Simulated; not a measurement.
## In2GaAs3 and its competing phases

Method: DFT PBE, scalar-relativistic, plane waves, PAW. All cells share a 420 eV cutoff and Γ-centred k meshes spaced at most about 0.3 Å⁻¹ (about 0.25 or finer for metals, 2π included). No spin polarisation.

Formation energies are uncorrected and refer to the elements' standard structures at the same level.

Temperature and zero-point effects are left out. The reference form of As is held partly by dispersion forces, which this level lacks.

The competitors are the elements and 6 reference phases of this chemical system (from databases or known types: GaAs, In2GaAs3, In3Ga, InAs, InGa, InGaAs2), relaxed at the same level; other known phases may be missing.

The candidate was reached from: In and Ga ordered on wurtzite sites.

```cif
data_structure
_symmetry_space_group_name_H-M 'P3m1'
_symmetry_Int_Tables_number 156
_cell_length_a 4.2614
_cell_length_b 4.2614
_cell_length_c 21.0948
_cell_angle_alpha 90.000
_cell_angle_beta 90.000
_cell_angle_gamma 120.000
_cell_volume 331.75
loop_
_atom_site_label
_atom_site_type_symbol
_atom_site_symmetry_multiplicity
_atom_site_Wyckoff_symbol
_atom_site_fract_x
_atom_site_fract_y
_atom_site_fract_z
_atom_site_occupancy
In1 In 1 b 0.33333 0.66667 0.66414 1
In2 In 1 b 0.33333 0.66667 0.00860 1
In3 In 1 c 0.66667 0.33333 0.49194 1
In4 In 1 c 0.66667 0.33333 0.83635 1
Ga1 Ga 1 b 0.33333 0.66667 0.32797 1
Ga2 Ga 1 c 0.66667 0.33333 0.17239 1
As1 As 1 b 0.33333 0.66667 0.13595 1
As2 As 1 b 0.33333 0.66667 0.44656 1
As3 As 1 b 0.33333 0.66667 0.79086 1
As4 As 1 c 0.66667 0.33333 0.29154 1
As5 As 1 c 0.66667 0.33333 0.61869 1
As6 As 1 c 0.66667 0.33333 0.96300 1
```

Q: Into what would it decompose?

A: Its formation energy is -0.245 eV/atom. The lowest competing mixture at this composition is this:

| phase | space group | source | share of atoms | ΔE_f (eV/atom) |
| --- | --- | --- | --- | --- |
| GaAs | F-43m (No. 216) | COD | 0.3333 | -0.352 |
| InAs | F-43m (No. 216) | Materials Project | 0.6667 | -0.244 |

The mixture lies at -0.280 eV/atom, and the candidate lies 35 meV/atom above it. The candidate matches no cell in the subsets of the Crystallography Open Database and the Materials Project at hand. Such a margin is small enough for a metastable phase. Whether it is a true minimum wasn't tested by phonons.
